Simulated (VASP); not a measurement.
# Te: structure and properties in VASP, part 3 of 4

What structure does Te take at this level, and what are its properties? The start is a computed cell from the Materials Project.

VASP 6.6.1; optB86b-vdW; plane waves and PAW (Te).

So far. Step 3 (Second relaxation): It ends with a largest force of 0.010 eV/Å and a pressure of 0.02 GPa. The volume moved by under 0.01 %: the run met its threshold at the first step. Step 4 (Density, ELF and potential (optB86b-vdW)): In this run the pressure is 0.02 GPa, small enough to go on.

## Step 5: Band structure (optB86b-vdW)

Levels along the symmetry lines show where the bands peak and cross; KPOINTS_OPT computes them in the converged potential.

Contents of INCAR:

```
SYSTEM = Te
PREC = Accurate
ENCUT = 400
EDIFF = 1E-06
NELM = 100
ISMEAR = 0
SIGMA = 0.05
LREAL = .FALSE.
ALGO = Normal
GGA = MK
AGGAC = 0
LUSE_VDW = .TRUE.
PARAM1 = 0.1234
PARAM2 = 1
LASPH = .TRUE.
NBANDS = 22
LORBIT = 11
LWAVE = .FALSE.
LCHARG = .FALSE.
KPAR = 2
```

Contents of POSCAR:

```
Te
1.0
    3.7912755615     -2.1565374424      0.0128929789
    3.7912755615      2.1565374424      0.0128929789
   -0.0730910830      0.0000000000      5.9295237787
Te
3
Direct
    0.6843776954      0.6843776954      0.6639849155
    0.3156223046      0.3156223046      0.3360150845
    0.0000000000      0.0000000000      0.0000000000
```

Contents of KPOINTS:

```
Automatic mesh
0
Gamma
7 7 5
0 0 0
```

Contents of KPOINTS_OPT:

```
Line mode
16
Line-mode
Reciprocal
  0.00000000   0.00000000   0.00000000 GAMMA
  0.50000000   0.50000000  -1.00000000 Y

  0.50000000   0.50000000  -1.00000000 Y
  0.09972609   0.09972609  -1.48743224 F

  0.09972609   0.09972609  -1.48743224 F
  0.50000000   0.50000000  -0.50000000 L

  0.50000000   0.50000000  -0.50000000 L
  0.67002984   0.32997016  -0.50000000 I

  0.32997016  -0.32997016   0.50000000 I1
  0.00000000   0.00000000   0.50000000 Z

  0.00000000   0.00000000   0.50000000 Z
  0.90027391   0.90027391   0.48743224 F1

  0.50000000   0.50000000  -1.00000000 Y
  0.53868863   0.46131137  -1.00000000 X1

  0.46131137  -0.46131137   0.00000000 X
  0.00000000   0.00000000   0.00000000 GAMMA

  0.00000000   0.00000000   0.00000000 GAMMA
  0.50000000   0.00000000  -0.50000000 N

  0.50000000   0.00000000   0.00000000 M
  0.00000000   0.00000000   0.00000000 GAMMA
```

The projector-augmented-wave data sets are Te (PBE family, release 64).

Command:

```bash
$ mpirun -np 2 vasp_std
```

Log:

```text
[... set-up lines as in an earlier step ...]
 entering main loop
       N       E                     dE             d eps       ncg     rms          rms(c)
DAV:   1     0.593393286126E+02    0.59339E+02   -0.52165E+03  3168   0.518E+02
DAV:   2    -0.448031166009E+00   -0.59787E+02   -0.56837E+02  4152   0.102E+02
DAV:   3    -0.383963688350E+01   -0.33916E+01   -0.33570E+01  3982   0.237E+01
DAV:   4    -0.389296096511E+01   -0.53324E-01   -0.53315E-01  3914   0.362E+00
DAV:   5    -0.389412135474E+01   -0.11604E-02   -0.11604E-02  4012   0.505E-01    0.130E+01
DAV:   6    -0.389497168492E+01   -0.85033E-03   -0.12151E-02  3758   0.522E-01    0.801E+00
DAV:   7    -0.390063169973E+01   -0.56600E-02   -0.15403E-02  3770   0.638E-01    0.297E-01
DAV:   8    -0.390040692430E+01    0.22478E-03   -0.17773E-03  3750   0.202E-01    0.119E-01
DAV:   9    -0.390039181094E+01    0.15113E-04   -0.25138E-04  3828   0.752E-02    0.639E-02
DAV:  10    -0.390041190772E+01   -0.20097E-04   -0.74194E-05  3674   0.382E-02    0.211E-02
DAV:  11    -0.390041152525E+01    0.38247E-06   -0.10241E-05  3754   0.148E-02    0.728E-03
DAV:  12    -0.390041188232E+01   -0.35707E-06   -0.10025E-06  3124   0.493E-03
   1 F= -.39004119E+01 E0= -.38994933E+01  d E =-.183721E-02
 Start KPOINTS_OPT (optional k-point list driver)
k-point batch [1-72\160]
       N       E                     dE             ncg
DAV:   1     0.576603795229E+04   -0.19446E+05     3168
DAV:   2     0.141097471109E+04   -0.43551E+04     4148
DAV:   3     0.115953279862E+04   -0.25144E+03     3994
DAV:   4     0.115553034722E+04   -0.40025E+01     3914
DAV:   5     0.115544608463E+04   -0.84263E-01     4096
DAV:   6     0.115544267645E+04   -0.34082E-02     4196
DAV:   7     0.115544260556E+04   -0.70885E-04     3856
DAV:   8     0.115544260231E+04   -0.32556E-05     2926
DAV:   9     0.115544260218E+04   -0.12687E-06     2634
[...]
k-point batch [145-160\160]
       N       E                     dE             ncg
DAV:   1     0.198882197567E+05   -0.23788E+04      704
DAV:   2     0.189102111079E+05   -0.97801E+03      950
DAV:   3     0.188479898027E+05   -0.62221E+02      826
DAV:   4     0.188470135959E+05   -0.97621E+00      832
DAV:   5     0.188469886647E+05   -0.24931E-01      892
DAV:   6     0.188469876592E+05   -0.10055E-02      898
DAV:   7     0.188469876327E+05   -0.26511E-04      888
DAV:   8     0.188469876314E+05   -0.12324E-05      710
DAV:   9     0.188469876314E+05   -0.52507E-07      592
```

Elapsed: 69 s, on 2 MPI ranks of Intel Xeon 6975P-C (Granite Rapids), shared host; peak memory 0.92 GiB.

OUTCAR, selected parts (step 5):

```text
   k-points           NKPTS =     72   k-points in BZ     NKDIM =     72   number of bands    NBANDS=     22

   NELECT =      18.0000    total number of electrons

 E-fermi :   6.5318

 k-point     2 :       0.1429   -0.0000   -0.0000
  band No.  band energies     occupation
    ...
      5       3.1935      2.00000
      6       3.5041      2.00000
      7       5.2091      2.00000
      8       5.3997      2.00000
      9       6.3451      2.00000
     10       6.6679      0.00012
     11       7.3109      0.00000
     12       7.6984      0.00000
     13      10.7464      0.00000
     14      11.4808      0.00000
    ...

Total vdW correction in eV:      3.4559318

  Total        0.0017688     -0.0021707      0.0294322      0.0000000      0.0000000     -0.0077273
  in kB        0.0292274     -0.0358676      0.4863212      0.0000000      0.0000000     -0.1276807
  external PRESSURE =       0.1598937 kB  Pullay stress =       0.0000000 kB

 POSITION                                       TOTAL-FORCE (eV/Angst)
 -----------------------------------------------------------------------------------
      5.14080      0.00000      3.95476        -0.009328      0.000000      0.002472
      2.36866      0.00000      2.00055         0.009328      0.000000     -0.002472
      0.00000      0.00000      0.00000        -0.000000      0.000000      0.000000
 -----------------------------------------------------------------------------------
    total drift:                                0.000000      0.000000     -0.000000

  FREE ENERGIE OF THE ION-ELECTRON SYSTEM (eV)
  ---------------------------------------------------
  free  energy   TOTEN  =        -3.9004118823 eV

  energy  without entropy=       -3.8985746707  energy(sigma->0) =       -3.89949328

Total vdW correction in eV:      3.4558772

[... 10 parts as in an earlier step ...]

[... 6 further parts left out ...]
```

Spin-orbit coupling is off here; with elements this heavy it splits and shifts levels by tenths of an eV or more. The path was typed for another setting of this lattice: F, F1, X, X1 and Y lie outside the first zone, so these labels don't mark the standard points and true extrema may be missed.

Numbers from this step:

```
bands    : 22
pressure : 0.01599 GPa
```

The electronic bands at the labelled points (eV, zero at the Fermi level; # counts the bands kept):

```
          point     #4     #5     #6     #7     #8     #9   #10   #11
              Γ  -2.23  -2.08  -1.80  -1.71   1.00   1.00  1.53  4.91
0.47 of the way  -3.01  -2.20  -2.02  -1.59   1.21   1.53  2.14  3.80
              Y  -4.12  -4.05  -0.35  -0.07  -0.07   0.18  2.30  3.70
0.53 of the way  -3.53  -1.27  -1.08  -0.03   0.43   0.70  1.07  2.96
              F  -2.64  -2.19  -1.32  -1.06   0.24   0.51  1.23  4.02
0.53 of the way  -3.75  -2.62  -0.83  -0.56   0.52   0.78  2.61  2.94
              L  -3.24  -3.14  -2.80  -0.07   0.26   2.33  2.55  4.29
0.53 of the way  -4.54  -1.35  -1.26  -0.01   0.33   1.49  1.63  5.03
              I  -5.30  -0.30  -0.10   0.20   0.22   0.31  0.65  6.10
     jump to I1  -5.30  -0.30  -0.10   0.20   0.22   0.31  0.65  6.10
0.47 of the way  -3.87  -2.26  -1.89  -0.49   0.29   2.12  2.23  4.36
              Z  -2.67  -1.06  -0.86  -0.40  -0.29  -0.17  0.02  3.81
0.47 of the way  -3.20  -3.01  -2.74  -0.74   0.99   2.24  2.48  4.10
             F1  -2.64  -2.19  -1.32  -1.06   0.24   0.51  1.23  4.02
      jump to Y  -4.12  -4.05  -0.35  -0.07  -0.07   0.18  2.30  3.70
0.47 of the way  -4.13  -4.04  -0.67  -0.41   0.25   0.52  2.34  3.69
             X1  -4.14  -3.99  -1.15  -0.90   0.74   1.02  2.51  3.66
      jump to X  -4.14  -3.99  -1.15  -0.90   0.74   1.02  2.51  3.66
0.53 of the way  -3.09  -2.76  -2.16  -2.09   1.94   2.05  2.23  4.00
              Γ  -2.23  -2.08  -1.80  -1.71   1.00   1.00  1.53  4.91
0.47 of the way  -3.22  -2.78  -1.91  -1.85   1.45   1.87  2.29  4.56
              N  -3.41  -2.85  -2.82  -0.12   0.20   2.14  2.65  4.35
      jump to M  -4.21  -3.96  -0.52  -0.51   0.18   0.25  2.30  3.64
0.47 of the way  -3.62  -1.74  -0.84  -0.60   0.41   0.73  1.78  3.17
              Γ  -2.23  -2.08  -1.80  -1.71   1.00   1.00  1.53  4.91
```

There is no gap at this level.

## Step 6: Density of states (optB86b-vdW)

Here the states are counted by energy and projected on the atoms. The mesh is finer than in the run before.

INCAR: that of step 5 with these lines changed.

```diff
@@ -5,3 +5,3 @@
 NELM = 100
-ISMEAR = 0
+ISMEAR = -5
 SIGMA = 0.05
@@ -20 +20,2 @@
 KPAR = 2
+NEDOS = 2001
```

POSCAR is that of step 5.

Contents of KPOINTS:

```
Automatic mesh
0
Gamma
11 11 7
0 0 0
```

Command:

```bash
$ mpirun -np 2 vasp_std
```

Log:

```text
[... set-up lines as in an earlier step ...]
 entering main loop
       N       E                     dE             d eps       ncg     rms          rms(c)
DAV:   1     0.592631912354E+02    0.59263E+02   -0.52254E+03 10296   0.519E+02
DAV:   2    -0.476286793262E+00   -0.59739E+02   -0.57056E+02 13366   0.103E+02
DAV:   3    -0.384504391855E+01   -0.33688E+01   -0.33377E+01 12872   0.237E+01
DAV:   4    -0.389878051001E+01   -0.53737E-01   -0.53762E-01 12642   0.363E+00
DAV:   5    -0.389993572980E+01   -0.11552E-02   -0.11561E-02 13124   0.503E-01    0.131E+01
DAV:   6    -0.390049529124E+01   -0.55956E-03   -0.15256E-02 12166   0.556E-01    0.804E+00
DAV:   7    -0.390615447792E+01   -0.56592E-02   -0.16182E-02 12372   0.645E-01    0.317E-01
DAV:   8    -0.390607722695E+01    0.77251E-04   -0.16469E-03 12282   0.191E-01    0.126E-01
DAV:   9    -0.390603721338E+01    0.40014E-04   -0.23256E-04 12670   0.730E-02    0.626E-02
DAV:  10    -0.390603201939E+01    0.51940E-05   -0.70022E-05 12258   0.363E-02    0.197E-02
DAV:  11    -0.390603869276E+01   -0.66734E-05   -0.95111E-06 12288   0.142E-02    0.708E-03
DAV:  12    -0.390603756521E+01    0.11276E-05   -0.93863E-07 10276   0.468E-03    0.283E-03
DAV:  13    -0.390603761685E+01   -0.51639E-07   -0.17402E-07  7608   0.222E-03
   1 F= -.39060376E+01 E0= -.39060376E+01  d E =0.000000E+00
 -----------------------------------------------------------------------------
|                                                                             |
|           W    W    AA    RRRRR   N    N  II  N    N   GGGG   !!!           |
|           W    W   A  A   R    R  NN   N  II  NN   N  G    G  !!!           |
|           W    W  A    A  R    R  N N  N  II  N N  N  G       !!!           |
|           W WW W  AAAAAA  RRRRR   N  N N  II  N  N N  G  GGG   !            |
|           WW  WW  A    A  R   R   N   NN  II  N   NN  G    G                |
|           W    W  A    A  R    R  N    N  II  N    N   GGGG   !!!           |
|                                                                             |
|     Tetrahedron method does not include variations of the Fermi             |
|     occupations, so forces and stress will be inaccurate. We suggest        |
|     using a different smearing scheme ISMEAR = 1 or 2 for metals in         |
|     relaxations.                                                            |
|                                                                             |
 -----------------------------------------------------------------------------
```

Run time: 91 s. Hardware: 2 MPI ranks; peak memory 1.1 GiB; 3 min of CPU time.

OUTCAR, selected parts (step 6):

```text
   k-points           NKPTS =    234   k-points in BZ     NKDIM =    234   number of bands    NBANDS=     22

   NELECT =      18.0000    total number of electrons

 E-fermi :   6.5031

 k-point     1 :       0.0000    0.0000    0.0000
  band No.  band energies     occupation
    ...
      5       3.9478      2.00000
      6       4.2972      2.00000
      7       4.4500      2.00000
      8       4.7302      2.00000
      9       4.8248      2.00000
     10       7.5320     -0.00014
     11       7.5376      0.00000
     12       8.0624      0.00000
     13      11.4423      0.00000
     14      11.6730      0.00000
    ...

Total vdW correction in eV:      3.4552433

  Total       -0.1129584     -0.1158808      0.2794869      0.0000000      0.0000000      0.0329279
  in kB       -1.8664601     -1.9147485      4.6180827      0.0000000      0.0000000      0.5440820
  external PRESSURE =       0.2789580 kB  Pullay stress =       0.0000000 kB

 POSITION                                       TOTAL-FORCE (eV/Angst)
 -----------------------------------------------------------------------------------
      5.14080      0.00000      3.95476         0.015617      0.000000     -0.026979
      2.36866      0.00000      2.00055        -0.015617      0.000000      0.026979
      0.00000      0.00000      0.00000         0.000000      0.000000     -0.000000
 -----------------------------------------------------------------------------------
    total drift:                                0.000000      0.000000     -0.000000

  FREE ENERGIE OF THE ION-ELECTRON SYSTEM (eV)
  ---------------------------------------------------
  free  energy   TOTEN  =        -3.9060376169 eV

  energy  without entropy=       -3.9060376169  energy(sigma->0) =       -3.90603762

Total vdW correction in eV:      3.4552379

[... 6 parts as in an earlier step ...]

[... 10 further parts left out ...]
```

With tetrahedra the forces and stress of a metal are not exact derivatives of the energy.

This step gave:

```
SCF cycles             : 13
irreducible k-points   : 234
free energy (TOTEN)    : -3.906 eV
Fermi energy           : 6.503 eV
pressure               : 0.02790 GPa
DOS at the Fermi level : 0.1717 states/eV/cell
```

The density of states has structure finer than the step of the table below, so its rows give means over 0.5 eV, whole bins alone (the curve runs from -12.0 to 6.35 eV). Peaks (eV: height): total -11.30: 2.90, -4.54: 3.30, -3.65: 3.45, 0.54: 2.81; Te p -4.54: 1.37, -3.65: 1.53, 0.54: 1.43, 1.35: 1.45; Te s -11.30: 1.91, -10.27: 1.41; Te d -0.79: 0.0412, 4.00: 0.227, 5.25: 0.284, 6.05: 0.307.

States under -12.0 eV and over 6.3 eV are left out. The density of states by energy, zero at the Fermi level; means over each step; values in states/eV/cell:

```
energy (eV)   total     Te p     Te s     Te d
      -11.5    2.06   0.0356     1.35  0.00313
      -11.0    1.51   0.0290     1.01  0.00237
      -10.5    1.82   0.0335     1.26  0.00325
      -10.0    1.15   0.0231    0.824  0.00173
       -9.5   0.546   0.0119    0.402   3.0e-4
       -9.0   0.282  0.00501    0.216        0
       -8.5  0.0724   7.3e-4   0.0580        0
       -8.0       0        0        0        0
       -7.5       0        0        0        0
       -7.0       0        0        0        0
       -6.5       0        0        0        0
       -6.0   0.136   0.0509   7.1e-4   8.1e-5
       -5.5    1.00    0.382  0.00829  0.00241
       -5.0    1.78    0.704   0.0193  0.00672
       -4.5    2.74     1.13   0.0395   0.0132
       -4.0    2.55     1.09   0.0528   0.0150
       -3.5    2.75     1.20   0.0666   0.0198
       -3.0    2.11    0.927   0.0670   0.0200
       -2.5    2.20    0.971   0.0766   0.0264
       -2.0    2.13    0.950   0.0843   0.0305
       -1.5    2.16    0.992   0.0885   0.0344
       -1.0    2.29     1.07    0.101   0.0394
       -0.5    1.95    0.932   0.0908   0.0345
        0.0   0.415    0.205   0.0162  0.00796
        0.5    2.22     1.13   0.0730   0.0455
        1.0    2.36     1.26   0.0644   0.0463
        1.5    2.40     1.34   0.0465   0.0409
        2.0    2.14     1.25   0.0305   0.0349
        2.5    1.86     1.04   0.0169   0.0498
        3.0    1.23    0.524  0.00708   0.0714
        3.5    1.12    0.232  0.00345    0.120
        4.0    1.37   0.0833  0.00292    0.197
        4.5    1.09   0.0682  0.00213    0.158
        5.0    1.36   0.0822  0.00299    0.215
        5.5    1.43   0.0906  0.00274    0.239
        6.0    1.61    0.104  0.00421    0.287
```

The finer mesh and the other smearing move the Fermi level by -0.03 eV from the 7×7×5 run, a small shift, which tests the Fermi level alone. Of the states within 0.3 eV of the Fermi level, the largest shares in the PAW spheres are Te p 49 %. The rest lies in smaller channels or between the spheres.

(Continued in part 4 of 4.)

[Lines on the potential files, build, host, timing and source positions are cut from VASP's logs without a mark.]

[Logs are printed without paths, hosts, clocks, repeated set-up lines and the standing remarks that a program may print on its own settings, such as how far it seeks lower states.]

[Hosts, paths, dates, database ids (printed as entryN), source tags and the programs' standing remarks are cut or masked in the printed files.]

[A measured line is paired with the nearest computed mode of its activity, which favours agreement.]

[In band tables of VASP the shares of atoms and orbitals are scaled to a sum of 1 inside the atoms' spheres.]
